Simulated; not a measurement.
The numbers come from plane-wave PAW DFT: r2SCAN, no spin polarisation, 500 eV, 8×8×8 Γ-centred k points, fermi-dirac occupations (width 0.1 eV). Nothing was relaxed.

Computed maps in the lattice plane spanned by b (left to right, 5.51 Å, 17 points from zero) and c (bottom to top, 5.51 Å, 17 points from zero), 60° apart, at height 0.625 along a. The fields are smooth PAW ones with compensation charges, not the true ones near nuclei.

Valence density. Digits on a logarithmic scale: 0 up to 0.03 e/Å³, each further digit a factor of 1.6, 9 from 1.3 e/Å³ up:
```
54444445556788765
65544455666666666
77755556787665567
99986557999975568
99998667999997668
99999766999999667
99999966799999766
79999965689999865
57999865567999765
55677766556677655
44555566666665554
44445557899765544
44444557999986544
44444457999998544
44444456999999754
44444445799999754
44444445579999765
```

ELF. Ten even steps from '0' (0.06) to '9' (0.69):
```
44432344432354234
33444444333322333
34334543432234432
78843433788523424
99994232798972325
97288332693495233
69569523398388232
27999623249998333
33677423423677434
54333233333223344
44443333222333444
22345432465324543
10024533799843442
00002443796894343
10000343695298344
31000244379798434
43101245326997334
```

The cell is ThRu$_{2}$. Which atoms lie within 0.2 Å of this plane, and where (fractions of b and c)?

Ru at (0.62, 0.62), Ru at (0.62, 0.12), Ru at (0.12, 0.62). The whole cell:
```yaml
crystal:
  lattice:
    - [0.00000, 3.89667, 3.89667]
    - [3.89667, 0.00000, 3.89667]
    - [3.89667, 3.89667, 0.00000]
  atoms:
    - { symbol: Ru, position: [0.62500, 0.62500, 0.62500] }
    - { symbol: Ru, position: [0.12500, 0.62500, 0.62500] }
    - { symbol: Ru, position: [0.62500, 0.62500, 0.12500] }
    - { symbol: Ru, position: [0.62500, 0.12500, 0.62500] }
    - { symbol: Th, position: [0.00000, 0.00000, 0.00000] }
    - { symbol: Th, position: [0.25000, 0.25000, 0.25000] }
```

Origin: a known structure type with other elements, at an estimated volume, so it need not be a known compound.

Cost: the run behind this (6 atoms in its input) took 73 s of wall time on one thread (processor not recorded). The program was a development build.
